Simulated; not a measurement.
A generator proposed this cell of Al3N2.

```
Al N
1.0
    -1.55797    1.55797    6.98878
     1.55797   -1.55797    6.98878
     1.55797    1.55797   -6.98878
Al N
3 2
Cartesian
  0.0000 0.0000 0.0000
  0.0000 0.0000 5.5804
  0.0000 0.0000 8.3971
  0.0000 0.0000 2.7923
  0.0000 0.0000 11.1852
```

All numbers below come from DFT PBE, scalar-relativistic, plane waves, PAW. Plane waves to 420 eV, a k mesh through Γ of 8×8×8 on the computed 5-atom cell and Gaussian smearing (0.10 eV); no spin polarisation.

Energies over the elements count from the elements' standard structures at the same level (N₂ as a molecule), with no fitted energy shifts.

Problem. What does a single point on this coarse mesh give?

Solution. The pressure is -10.9 GPa (the mean over three directions, positive in compression), the largest force is 4.59 eV/Å, and the energy is +1.44 eV/atom against the elements. The shortest distance is 2.60 Å.

Problem. Is it a good guess?

Solution. A poor one: relaxing gains about 2.1 eV/atom (the start's value is from the coarse mesh, so the gain is rough) in 18 ionic steps and ends at −0.62 eV/atom on the finer mesh. The symmetry stays I4/mmm (No. 139). The volume per atom shrinks by 20.1 %, from 13.6 to 10.8 Å³. The shortest distance goes from 2.60 Å (Al–N) to 1.99 Å (Al–N). Conventional cell: a = 2.819 Å, c = 13.641 Å. Al on a site of symmetry 4/mmm has 2 N at 2.37 Å, 4 Al at 2.82 Å and 8 Al at 3.09 Å; Al on a site of symmetry 4mm is surrounded by 5 N at 1.99–2.09 Å, 8 Al at 2.82–2.90 Å and 4 Al at 3.09 Å; around N lie 5 Al at 1.99–2.09 Å and 1 Al at 2.37 Å.

The last run used an 18×18×18 mesh for its 5-atom cell and Gaussian smearing of 0.10 eV. An odd number of electrons in the primitive cell allows no gap without spin; a larger cell or a magnetic state could open one. The relaxation can't lower the symmetry of the start, and the grade says only how near the guess is to its own end. A structure relaxed within its symmetry needn't be a true minimum. Another cell of Al3N2 relaxed alike, in P2_1/m, lies 92 meV/atom lower, so this cell isn't the stable form at this level.

Wall times, where recorded: PBE single point (3 runs, 5 atoms), 3.2 to 26 s each; PBE cell relaxation (3 runs, 5 to 10 atoms), 48 s to 4.9 min each. They ran on one thread of Arm Neoverse V1. Launch command: `dft run input.yaml --threads 1 --pin off --max-ram 2560MiB --backend cpu --events-out ev --progress --plain --runs-dir out`. The times give a sense of scale, and aren't a controlled comparison. The hosts were shared with other jobs. The program was a development build.
